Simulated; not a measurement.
The calculation used DFT PBE, scalar-relativistic, plane waves, PAW. Settings: cutoff 420 eV, Γ-centred meshes spaced at most about 0.3 Å⁻¹, and about 0.25 Å⁻¹ or finer for metals (2π included), Gaussian smearing. No spin polarisation.

Each guess is relaxed in cell and atoms at zero pressure, on a coarse mesh first where it starts far from rest and then on a converged one. The steps can't lower the symmetry of the start, but it can rise. Energies are static (0 K, no zero-point motion).

Two unrelaxed guesses for Lu2SiF2:

Guess 1.

Space group P-3m1 (No. 164). a = 3.890 Å, b = 3.890 Å, c = 6.394 Å, α = 90.00°, β = 90.00°, γ = 120.00°
| atom | site | symmetry | x | y | z |
| --- | --- | --- | --- | --- | --- |
| Lu | 2d | 3m. | 0.6667 | 0.3333 | 0.3616 |
| Si | 1a | -3m. | 0.0000 | 0.0000 | 0.0000 |
| F | 2d | 3m. | 0.6667 | 0.3333 | 0.7530 |

Guess 2.

Space group I4/mmm (No. 139). a = 4.062 Å, b = 4.062 Å, c = 9.995 Å, α = 90.00°, β = 90.00°, γ = 90.00°
```tsv
atom	site	symmetry	x	y	z
Lu	4d	-4m2	0.5000	0.0000	0.2500
Si	2a	4/mmm	0.0000	0.0000	0.0000
F	4e	4mm	0.5000	0.5000	0.1488
```

**Question.** Which guess leads to the lower structure, and by how much?

**Answer.** Guess 1 ends lower, by 0.46 eV/atom. Guess 1: P-3m1 at 16.8 Å³/atom → P-3m1 at 18.0 Å³/atom; Guess 2: I4/mmm at 16.5 Å³/atom → I4/mmm at 17.2 Å³/atom. The shortest distance is 2.28 Å (Lu–F) in the end of guess 1 and 2.41 Å (Lu–F) in the end of guess 2. End of guess 1. Conventional cell: a = 4.032 Å, c = 6.398 Å. Lu is surrounded by 1 F at 2.28 Å, 3 F at 2.55 Å and 3 Si at 2.79 Å; Si has 6 Lu at 2.79 Å; F is surrounded by 1 Lu at 2.28 Å, 3 Lu at 2.55 Å and 3 F at 2.64 Å. End of guess 2. Conventional cell: a = 4.555 Å, c = 8.302 Å. Around Lu lie 4 F at 2.41 Å and 4 Si at 3.08 Å; Si has 2 F at 2.85 Å and 8 Lu at 3.08 Å; F is surrounded by 4 Lu at 2.41 Å, 1 F at 2.59 Å and 1 Si at 2.85 Å.

Ends held by symmetry can be saddle points.
